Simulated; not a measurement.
## Harmonic thermodynamics of Si2NiPt

Level of theory: DFT PBE, scalar-relativistic, plane waves, PAW. Settings: 420 eV plane-wave cutoff, Γ-centred 12×6×8 mesh, Fermi-Dirac smearing of 0.15 eV. No spin polarisation. Phonons by linear response, acoustic sum rule imposed.

Equilibrium structure at this level:
```
CELL_PARAMETERS angstrom
3.47076 0.00000 0.00000
0.00000 5.86926 0.00000
0.00000 0.00000 5.41265
ATOMIC_POSITIONS crystal
Si 0.00000 0.81134 0.17573
Si 0.50000 0.64717 0.81901
Si 0.00000 0.18866 0.67573
Si 0.50000 0.35283 0.31901
Ni 0.00000 0.55111 0.50455
Ni 0.00000 0.44889 0.00455
Pt 0.50000 0.93144 0.50071
Pt 0.50000 0.06856 0.00071
```

The structure comes from a generated guess, relaxed at this level; another structure or a mixture of phases may lie lower. In a metal, frequencies and elastic constants depend on the k mesh and the smearing, soft modes and shear constants most. Spin–orbit coupling is left out, which matters for heavy elements. The q mesh is coarse, so values between its points are rough.

Force constants from linear response on a 2×1×1 q mesh, interpolated to a fine mesh.

Question: What is the zero-point energy per atom?

Answer: 41.2 meV.

Question: How large are the vibrational entropy and heat capacity at 300 K?

Answer: S = 3.38 k_B and C_V = 2.69 k_B per atom, 90 % of the Dulong–Petit value.

Question: Tabulate them against temperature.

Answer:
```tsv
T (K)	F_vib (meV/atom)	S (k_B/atom)	C_V (k_B/atom)
100	38.2	0.98	1.48
200	23.7	2.34	2.39
300	-1.2	3.38	2.69
400	-33.8	4.17	2.82
500	-72.6	4.81	2.88
600	-116.3	5.33	2.92
700	-164.3	5.79	2.94
800	-215.9	6.18	2.95
900	-270.7	6.53	2.96
1000	-328.3	6.84	2.97
```

The PBE phonon run behind this took 16 min of wall time on 4 threads of Intel Xeon at 2.7 GHz, with a peak memory of 3 GiB. Command: `dft run input.yaml --threads 4 --pin off --max-ram 8192MiB --backend cpu --events-out ev --progress --plain --runs-dir out`. The host was shared with other jobs. The program was a development build.
